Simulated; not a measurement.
Theory: DFT PBE, scalar-relativistic, plane waves, PAW. All cells share a 420 eV cutoff and Γ-centred k meshes spaced about 0.3 Å⁻¹ or finer (0.25 for metals, 2π included). No spin polarisation in the final relaxations.

All energies are static (0 K, no zero-point motion). All come from trial cells, and lower structures may exist.

Question: These unrelaxed guesses for Ta5Si2Pd are each relaxed within their symmetry. Order them by the energy at which they end, lowest first.
A.

```cif
data_structure
_symmetry_space_group_name_H-M 'P4/mmm'
_symmetry_Int_Tables_number 123
_cell_length_a 3.1350
_cell_length_b 3.1350
_cell_length_c 12.5400
_cell_angle_alpha 90.000
_cell_angle_beta 90.000
_cell_angle_gamma 90.000
_cell_volume 123.25
loop_
_atom_site_label
_atom_site_type_symbol
_atom_site_symmetry_multiplicity
_atom_site_Wyckoff_symbol
_atom_site_fract_x
_atom_site_fract_y
_atom_site_fract_z
_atom_site_occupancy
Ta1 Ta 2 h 0.50000 0.50000 0.62500 1
Ta2 Ta 1 b 0.00000 0.00000 0.50000 1
Ta3 Ta 2 h 0.50000 0.50000 0.87500 1
Si1 Si 2 g 0.00000 0.00000 0.25000 1
Pd1 Pd 1 a 0.00000 0.00000 0.00000 1
```

B.

```cif
data_structure
_symmetry_space_group_name_H-M 'I4/mcm'
_symmetry_Int_Tables_number 140
_cell_length_a 6.4700
_cell_length_b 6.4700
_cell_length_c 11.7800
_cell_angle_alpha 90.000
_cell_angle_beta 90.000
_cell_angle_gamma 90.000
_cell_volume 493.12
loop_
_atom_site_label
_atom_site_type_symbol
_atom_site_symmetry_multiplicity
_atom_site_Wyckoff_symbol
_atom_site_fract_x
_atom_site_fract_y
_atom_site_fract_z
_atom_site_occupancy
Ta1 Ta 4 c 0.00000 0.00000 0.00000 1
Ta2 Ta 16 l 0.66600 0.16600 0.35000 1
Si1 Si 8 h 0.37500 0.87500 0.00000 1
Pd1 Pd 4 a 0.50000 0.50000 0.25000 1
```

Answer: B (ends in I4/mcm, 0 meV/atom), A (ends in P4/mmm, 203 meV/atom).

Spin–orbit coupling, which can matter for Ta, is left out. With atoms moved at random, I4/mcm came back. Without a clear test, and held by symmetry: P4/mmm. Some candidate types were left out of the draw beforehand, so a known form may be missing.

Cost: 4 of the runs behind this (PBE cell relaxation; inputs of 8 to 16 atoms) took 36 s to 8 min of wall time each, on one thread of Intel Xeon Platinum 8375C (Ice Lake). Launch command: `dft run input.yaml --threads 1 --pin off --max-ram 2560MiB --backend cpu --events-out ev --progress --plain --runs-dir out`. The hosts were shared, and the program was a development build.
